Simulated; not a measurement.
Input and command of a calculation (plane waves; scalar-relativistic PAW potentials unless the input names others):

```yaml
crystal:
  lattice:
    - [3.2425150368, 0.0, 0.0]
    - [0.0, 3.2425150368, 0.0]
    - [0.0, 0.0, 4.4204824448]
  atoms:
    - { symbol: Si, position: [0.0, 0.5, 0.2614816524] }
    - { symbol: Si, position: [0.5, 0.0, 0.7385183476] }
    - { symbol: C, position: [0.0, 0.0, 0.0] }
    - { symbol: C, position: [0.5, 0.5, 0.0] }
basis:
  ecutwfc: 500
kpoints:
  mp_grid: { grid: [14, 14, 10] }
hamiltonian:
  xc: r2scan
scf:
  occupations: { method: gaussian, width: 0.1 }
  max_iter: 80
output:
  forces: true
  eigenvalues: true
  stress: true
relax:
  adjacent_minimum: "off"
  f_tol: 0.01
  max_steps: 80
  cell: { stress_tol: 0.05 }
magnetization:
  spin_polarized: true
  initial_magnetization: 1
```

```bash
dft run input.yaml --threads 1 --pin off --max-ram 3072MiB --backend cpu --events-out ev --progress --plain --runs-dir out
```

Abridged log:
```
Basis set: ecut = 500 eV, 1181 PW (Γ), exchange–correlation on 96×96×144 points (64 copies of the dense FFT grid, shifted against one another)
Bands: 13, of which v1, the nominal top of the filled ones, is band 8 counted from 1 (7 counted from 0)
Symmetry: 16 space group operations
k-points: 216 of 1960
SCF iter   1: F=—  HF=-1776.550967 eV  |F-HF|=—  |Δ(HF+E_count)|=         —  Δρ=4.86e-2 (↑4.86e-2 ↓4.54e-2) dr2=7.64e0  dr2_τ=1.40e-1  dr2_m=1.47e-2  M=1.000 μB ∫|m|=1.000 μB  β_m=1.00  ethr=3.10e-3  ⟨swp⟩=5.7  Hψ=35482  notcnv=0
SCF iter   2: F=—  HF=-1775.900006 eV  |F-HF|=—  |Δ(HF+E_count)|=         —  Δρ=3.03e-2 (↑2.60e-2 ↓3.03e-2) dr2=2.51e0  dr2_τ=1.22e-2  dr2_m=2.03e-2  M=0.417 μB ∫|m|=0.422 μB  β_m=0.30  ethr=3.10e-3  ⟨swp⟩=2.7  Hψ=14264  notcnv=0  defer=311
Mixer restart at iter 2: flushing history
SCF iter   3: F=—  HF=-1775.546851 eV  |F-HF|=—  |Δ(HF+E_count)|=   3.53e-1  Δρ=1.62e-2 (↑1.62e-2 ↓1.50e-2) dr2=2.22e-1  dr2_τ=1.19e-2  dr2_m=2.56e-2  M=0.237 μB ∫|m|=0.248 μB  β_m=0.30  ethr=3.10e-3  ⟨swp⟩=3.1  Hψ=12229  notcnv=0  defer=341  κ⁻¹=1.0e0(r=1)
SCF iter   4: F=—  HF=-1775.591227 eV  |F-HF|=—  |Δ(HF+E_count)|=   4.44e-2  Δρ=1.17e-2 (↑1.13e-2 ↓1.17e-2) dr2=9.55e-2  dr2_τ=4.13e-4  dr2_m=1.62e-2  M=0.192 μB ∫|m|=0.203 μB  β_m=0.30  ethr=1.39e-3  ⟨swp⟩=2.2  Hψ=10277  notcnv=0  defer=349  κ⁻¹=5.6e-3(r=2)
SCF iter   5: F=—  HF=-1775.637961 eV  |F-HF|=—  |Δ(HF+E_count)|=   4.67e-2  Δρ=5.11e-3 (↑5.10e-3 ↓5.11e-3) dr2=2.40e-3  dr2_τ=5.81e-5  dr2_m=1.08e-2  M=0.145 μB ∫|m|=0.158 μB  β_m=0.30  ethr=5.97e-4  ⟨swp⟩=3.0  Hψ=10387  notcnv=0  defer=353  κ⁻¹=1.2e-4(r=3)
SCF iter   6: F=—  HF=-1775.646936 eV  |F-HF|=—  |Δ(HF+E_count)|=   8.97e-3  Δρ=4.32e-3 (↑4.32e-3 ↓4.07e-3) dr2=4.81e-4  dr2_τ=4.77e-5  dr2_m=7.35e-3  M=0.110 μB ∫|m|=0.126 μB  β_m=0.30  ethr=1.50e-5  ⟨swp⟩=2.7  Hψ=8759  notcnv=0  defer=353  κ⁻¹=8.3e-5(r=4)
SCF iter   7: F=—  HF=-1775.653387 eV  |F-HF|=—  |Δ(HF+E_count)|=   6.45e-3  Δρ=3.38e-3 (↑3.36e-3 ↓3.38e-3) dr2=3.73e-5  dr2_τ=2.61e-5  dr2_m=4.83e-3  M=0.087 μB ∫|m|=0.103 μB  β_m=0.30  ethr=3.01e-6  ⟨swp⟩=2.1  Hψ=8672  notcnv=0  defer=353  κ⁻¹=1.5e-6(r=5)
SCF iter   8: F=—  HF=-1775.657470 eV  |F-HF|=—  |Δ(HF+E_count)|=   4.08e-3  Δρ=2.72e-3 (↑2.70e-3 ↓2.72e-3) dr2=5.16e-6  dr2_τ=1.67e-5  dr2_m=3.12e-3  M=0.070 μB ∫|m|=0.086 μB  β_m=0.43  ethr=2.33e-7  ⟨swp⟩=2.2  Hψ=9107  notcnv=0  defer=355
Mixer restart at iter 8: flushing history
spin-set hold released at iteration 8 (site moments contracting): the magnetisation degrees of freedom join the quasi-Newton model from the next iteration; the mixer history was flushed
   ...
SCF iter   4: F=—  HF=-1775.684042 eV  |F-HF|=—  |Δ(HF+E_count)|=   1.08e-7  Δρ=2.89e-6 (↑2.55e-6 ↓2.89e-6) dr2=6.92e-9  dr2_τ=1.97e-11  dr2_m=2.32e-10  M= 0.000 μB ∫|m|=0.000 μB  β_m=0.43  ethr=9.15e-11  ⟨swp⟩=3.0  Hψ=22192  notcnv=0  κ⁻¹=2.2e-3(r=3)
SCF iter   5: F=—  HF=-1775.684042 eV  |F-HF|=—  |Δ(HF+E_count)|=   6.62e-9  Δρ=1.56e-6 (↑1.35e-6 ↓1.56e-6) dr2=2.30e-9  dr2_τ=6.40e-12  dr2_m=5.51e-11  M= 0.000 μB ∫|m|=0.000 μB  β_m=0.30  ethr=4.32e-11  ⟨swp⟩=3.4  Hψ=14465  notcnv=0  κ⁻¹=3.0e-4(r=4)
SCF iter   6: F=-1775.684042 eV  HF=-1775.684042 eV  |F-HF|=3.55e-11  |Δ(HF+E_count)|=   2.52e-9  Δρ=2.10e-7 (↑2.10e-7 ↓2.00e-7) dr2=6.02e-11  dr2_τ=1.44e-13  dr2_m=2.10e-12  M= 0.000 μB ∫|m|=0.000 μB  ethr=1.44e-11  ⟨swp⟩=3.4  Hψ=14541  notcnv=0
the starting moments were not kept: the SCF closed with an absolute magnetisation of 3.5e-6 μB, where they sum to 1 μB in size (4 sites). That is at most 0.1 of that sum. Measured as dr2_m measures the in/out step, that magnetisation stands 1.7e-12 eV from none, at or under the dr2_threshold of 1.5e-8 eV: it is no larger than a step whose dr2_m would equal this threshold.
SCF 5 converged in 6 iterations: F = -1775.684042 eV  dr2 = 6.02e-11
relax step   5: F+E_penalty+E_count = -1775.68404197 eV  Δ(F+E_penalty+E_count) = -4.774e-6 eV  max|allowed force component| = 1.438e-3 eV/Å  Δτ_max = 0.0009 Å  P = +0.001 GPa  Ω = 45.495 Å³  energy of the carried Pulay correction = +1.052e-4 eV  (6 SCF iters, dr2 threshold 1.46e-8 eV, accepted)
Initial wavefunctions: pseudopotential atomic-orbital guess (no wavefunctions were taken with the density)
SCF iter   1: F=—  HF=-1775.683930 eV  |F-HF|=—  |Δ(HF+E_count)|=         —  Δρ=1.10e-5 (↑1.10e-5 ↓1.10e-5) dr2=1.84e-8  dr2_τ=1.16e-8  dr2_m=2.08e-12  M= 0.000 μB ∫|m|=0.000 μB  β_m=0.30  ethr=1.21e-7  ⟨swp⟩=3.0  Hψ=52169  notcnv=0
SCF iter   2: F=—  HF=-1775.683930 eV  |F-HF|=—  |Δ(HF+E_count)|=   7.66e-7  Δρ=7.77e-6 (↑7.77e-6 ↓7.76e-6) dr2=9.03e-9  dr2_τ=1.62e-9  dr2_m=1.36e-12  M= 0.000 μB ∫|m|=0.000 μB  β_m=0.30  ethr=1.15e-10  ⟨swp⟩=2.1  Hψ=9124  notcnv=0  κ⁻¹=1.0e0(r=1)
SCF iter   3: F=—  HF=-1775.683930 eV  |F-HF|=—  |Δ(HF+E_count)|=   1.01e-7  Δρ=3.25e-6 (↑3.25e-6 ↓3.24e-6) dr2=1.61e-9  dr2_τ=2.72e-10  dr2_m=5.54e-13  M= 0.000 μB ∫|m|=0.000 μB  β_m=1.20  ethr=5.64e-11  ⟨swp⟩=2.0  Hψ=9069  notcnv=0  κ⁻¹=2.5e-1(r=2)
SCF iter   4: F=—  HF=-1775.683930 eV  |F-HF|=—  |Δ(HF+E_count)|=   2.19e-8  Δρ=3.21e-7 (↑3.14e-7 ↓3.21e-7) dr2=7.52e-11  dr2_τ=1.07e-12  dr2_m=5.22e-14  M= 0.000 μB ∫|m|=0.000 μB  β_m=0.30  ethr=1.01e-11  ⟨swp⟩=2.0  Hψ=9086  notcnv=0  κ⁻¹=1.8e-3(r=3)
SCF iter   5: F=-1775.683930 eV  HF=-1775.683930 eV  |F-HF|=4.32e-12  |Δ(HF+E_count)|=  7.21e-11  Δρ=8.27e-8 (↑8.10e-8 ↓8.27e-8) dr2=4.42e-12  dr2_τ=5.23e-14  dr2_m=2.74e-14  M=0.000 μB ∫|m|=0.000 μB  ethr=1.00e-12  ⟨swp⟩=4.2  Hψ=18340  notcnv=0
the starting moments were not kept: the SCF closed with an absolute magnetisation of 4.0e-7 μB, where they sum to 1 μB in size (4 sites). That is at most 0.1 of that sum. Measured as dr2_m measures the in/out step, that magnetisation stands 2.1e-14 eV from none, at or under the dr2_threshold of 4.0e-11 eV: it is no larger than a step whose dr2_m would equal this threshold.
SCF 6 converged in 5 iterations: F = -1775.683930 eV  dr2 = 4.42e-12
SCF converged after 5 iterations
Stability not checked: this state was not tested for a lower state beside it, because the mixer in use, unlike msr1, does not test its closes by its own steps (another_mixer; see scf.mixing.algorithm and scf.lower_state_search)
Magnetization: 0.0000 μB (8.0000 up, 8.0000 down)
Absolute magnetization: 0.0000 μB (∫|ρ↑−ρ↓|, with the PAW one-centre terms)
Spin contamination: 0.0000 ħ² per cell (⟨S²⟩ above its minimum at these occupations)
Per-site moments (μB) at R_I (Å): [(-2.85120892e-8, 0.82269860), (-2.85120892e-8, 0.82269860), (7.40560773e-8, 0.82269860), (7.40560773e-8, 0.82269860)]
Free energy (F): -1775.683930 eV
Harris-Foulkes:  -1775.683930 eV  (|F-HF|=4.32e-12)
Internal energy: -1775.679454 eV  (E = F + TS)
E sigma→0 (E₀):  -1775.681692 eV
Entropy (-TS):   -0.004476 eV (-1.119 meV/atom)
Fermi energy:    9.263398 eV
--- Forces (eV/Å), atoms counted from 1 ---
  atom   1  Si     0.00000000     0.00000000     0.00144969
  atom   2  Si     0.00000000     0.00000000    -0.00144969
  atom   3  C      0.00000000     0.00000000     0.00000000
  atom   4  C      0.00000000     0.00000000     0.00000000
--- Stress (GPa, compression-positive) ---
        0.002203       0.000000       0.000000
        0.000000       0.002203       0.000000
        0.000000       0.000000       0.004742
  P = ⅓ Tr σ = 0.0030 GPa (0.030 kbar)
--- Relaxed structure (5 steps of the walk, 5 accepted, 1 SCFs on fresh bases) ---
  F+E_penalty+E_count = -1775.68393045 eV   max|allowed force component| = 1.450e-3 eV/Å   (the final SCF, on the basis selected at the relaxed cell)
  cell:  # Å, volume = 45.4946 Å³
    - [3.19562225, 0.0, 0.0]
    - [0.0, 3.19562225, 0.0]
    - [0.0, 0.0, 4.45501613]
  atoms:
    - { symbol: Si, position: [0.0, 0.5, 0.26792583] }
    - { symbol: Si, position: [0.5, 0.0, 0.73207416] }
    - { symbol: C, position: [0.0, 0.0, 0.0] }
    - { symbol: C, position: [0.5, 0.5, 0.0] }
```

Apart from outputs and empty bands, the input differs from a reference run on usual settings in magnetization: not typed → {"spin_polarized": true, "initial_magnetization": 1}; scf.max_iter: not typed → 80. The reference, at the same start, ended its own course with a relaxed volume of 11.37 Å³/atom, pressure 0.00 GPa, largest force 0.001 eV/Å, no gap on the mesh. This run converged in 55 SCF iterations over all its steps (reference: 31) with an energy at zero smearing within 0.01 meV/atom of the reference's, a relaxed volume of 11.37 Å³/atom, pressure 0.00 GPa, largest force 0.001 eV/Å, no gap on the mesh.

It took 4 min on 1 thread of Arm Neoverse V2 (shared host), peak memory 0.63 GiB.